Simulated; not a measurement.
GaN: sound and stiffness along [100], [110] and [111]

These are results of an electronic-structure code, DFT HSE06, scalar-relativistic, plane waves, PAW, not measurements. Cutoff 420 eV, 8×8×8 k-points (Γ-centred), fixed occupations. No spin polarisation.

The cell is fixed (symmetry leaves no force on the atoms) and stands under 0.0 GPa:
```cif
data_structure
_symmetry_space_group_name_H-M 'Fm-3m'
_symmetry_Int_Tables_number 225
_cell_length_a 4.2088
_cell_length_b 4.2088
_cell_length_c 4.2088
_cell_angle_alpha 90.000
_cell_angle_beta 90.000
_cell_angle_gamma 90.000
_cell_volume 74.55
loop_
_atom_site_label
_atom_site_type_symbol
_atom_site_symmetry_multiplicity
_atom_site_Wyckoff_symbol
_atom_site_fract_x
_atom_site_fract_y
_atom_site_fract_z
_atom_site_occupancy
Ga1 Ga 4 a 0.00000 0.00000 0.00000 1
N1 N 4 b 0.50000 0.00000 0.00000 1
```

The cell is the ideal cubic rocksalt prototype; this isn't the usual structure of the compound.

With ions relaxed, on the cubic axes: C11 = 379.1, C12 = 185.7, C44 = 235.9 GPa. The density is 7.460 g/cm³.

Problem. Is the crystal stable against strain, and how anisotropic is it?

Solution. Born's conditions hold: C11 + 2C12 = 750.5, C11 − C12 = 193.4 and C44 = 235.9 GPa are all positive. B = (C11 + 2C12)/3 = 250.2 GPa. The two shear moduli are C44 and C′ = (C11 − C12)/2 = 96.7 GPa, so Zener's ratio is A = C44/C′ = 2.44: the tetragonal shear C′ is the soft one, as in many fcc and bcc metals and zincblende crystals. The Cauchy pressure C12 − C44 is -50.2 GPa; it would vanish for pair forces between atoms on inversion centres at zero pressure, and a negative value is usual with directional bonding, though many-body forces give one in some ionic oxides too.

Problem. Give the sound speeds along the three symmetry directions.

Solution. The Christoffel equation gives ρv² for each branch:
```
direction branch                    ρv²    GPa v (m/s)
    [100]              L                    C11  379.1     7129
    [100]         T (×2) C44  235.9     5623
    [110]              L   (C11 + C12 + 2C44)/2  518.3     8335
    [110]   T, u ∥ [001]                    C44  235.9     5623
    [110]  T, u ∥ [1-10]          (C11 − C12)/2   96.7     3600
    [111]              L  (C11 + 2C12 + 4C44)/3  564.7     8700
    [111]         T (×2) (C11 − C12 + C44)/3  143.1     4380
```

Problem. How does Young's modulus depend on direction?

Solution. Inverting gives S11 = 3.891, S12 = -1.279, S44 = 4.239 TPa⁻¹. Along a unit vector (l, m, n), 1/E = S11 − 2(S11 − S12 − S44/2)(l²m² + m²n² + n²l²), where the last bracket is 0, 1/4 and 1/3 for [100], [110] and [111]: E = 257, 423 and 538 GPa. With A > 1 the body diagonal is stiffest. For a film on (001), the biaxial modulus is C11 + C12 − 2C12²/C11 = 383 GPa and the normal strain is −2C12/C11 = -0.98 times the in-plane one.

Cost: 2 runs of about 7.3 core-minutes in all, on Arm Neoverse V1 (shared hosts).

Stiffness is lowest along [100], the direction of the Ga–N bonds: Young's modulus rises from 257 GPa there to 538 GPa along [111], and the longitudinal sound speed follows the same order. Bond stretching alone would favour the cube axes, so other forces must outweigh it. In a rocksalt lattice, the Madelung energy resists the C44 shear but favours the tetragonal one, and repulsion between like ions along the face diagonals also adds to C44. Both probably contribute to the ratio of 2.44.

Because every ion sits on an inversion centre, homogeneous strain causes no internal displacement. C44 therefore lacks the relaxation that softens it in zincblende crystals. Its excess over C12 rules out a purely central pair-force picture, but can't by itself separate covalent bond-angle stiffness from a many-body response of the nitride ion, such as its breathing under strain.

The positive Born combinations establish resistance to small homogeneous strains only; whether the lattice also withstands shorter-wavelength distortions would take the full phonon dispersion.
